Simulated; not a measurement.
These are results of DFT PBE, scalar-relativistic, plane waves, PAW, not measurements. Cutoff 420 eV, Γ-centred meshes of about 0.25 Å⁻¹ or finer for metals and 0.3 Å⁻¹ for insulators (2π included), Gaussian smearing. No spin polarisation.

Temperature and zero-point effects are left out.

Two relaxed structures of BaPtPbSe3:

A.

```xyz
6
Lattice="9.3588 -2.1264 0.0000 9.3588 2.1264 0.0000 -0.1781 0.0000 4.7805" Properties=species:S:1:pos:R:3 pbc="T T T"
Ba    4.4745    0.0000    2.9608
Pt   12.2417    0.0000    0.5935
Pb   17.5973    0.0000    1.5408
Se    1.7907    0.0000    0.3465
Se   14.6818    0.0000    0.5586
Se    7.8128    0.0000    3.3648
```

B.

```xyz
6
Lattice="4.3596 0.0000 0.0000 -2.1798 3.7755 0.0000 0.0000 0.0000 9.8636" Properties=species:S:1:pos:R:3 pbc="T T T"
Ba    0.0000    2.5170    6.2606
Pt    2.1798    1.2585    3.4101
Pb    0.0000    0.0000    0.2701
Se    2.1798    1.2585    8.3236
Se    0.0000    2.5170    2.1698
Se    0.0000    0.0000    4.2248
```

Task: Which would you expect to be lower, and how large is the difference?

Result: A is lower, by 23 meV/atom. A has space group Cm (No. 8), 31.7 Å³/atom and no gap on its mesh; B has space group P3m1 (No. 156), 27.1 Å³/atom and no gap. Counting Se atoms around Ba, Pb and Pt (those within 1.25 times the shortest such distance or 1.15 times the sum of covalent radii), A has Ba 7, Pt 3, Pb 4 and B has Ba 6, Pt 6, Pb 6. The lower one is the more open, so pressure narrows the difference. In A, Ba is surrounded by 5 Se at 3.26–3.36 Å, 4 Pt at 3.56–3.67 Å and 2 Se at 3.59–3.75 Å; Pt has 3 Se at 2.40–2.44 Å and 4 Ba at 3.56–3.67 Å; Pb has 2 Se at 2.83 Å, 2 Se at 3.08–3.15 Å and 2 Se at 3.65 Å; Se on its first site is surrounded by 2 Pt at 2.40 Å, 1 Pb at 3.15 Å and 2 Ba at 3.59–3.75 Å; 2 more sites not described. In B, Ba has 6 Se at 3.24–3.25 Å and 3 Pt at 3.80 Å; Pt has 3 Se at 2.65 Å, 3 Se at 2.81 Å and 3 Ba at 3.80 Å; Pb is surrounded by 6 Se at 3.10–3.15 Å; Se on its first site has 3 Pb at 3.10 Å and 3 Ba at 3.25 Å; 2 more sites not described. Both come from trial cells of a structure search.

The k mesh leaves some 4 meV/atom of noise in the energy of each metallic cell. These runs have no spin–orbit coupling, which can matter for Pb and Pt. Trial moments fell under 0.15 μB along the way in P3m1; another start might hold them. Cells relaxed within their symmetry can be saddle points.

Wall-clock times with 6 atoms in the input, where recorded: PBE single point (2 runs), 59 to 61 s each on one thread; PBE cell relaxation (2 runs), 7.8 to 13 min each on 1 to 4 threads. They ran on AMD EPYC 7R43 (Zen 3). Launch command of the longest: `dft run input.yaml --threads 4 --pin off --max-ram 10240MiB --backend cpu --events-out ev --progress --plain --runs-dir out`. Each time covers all that its run computed. The hosts were shared with other jobs. The program was a development build.
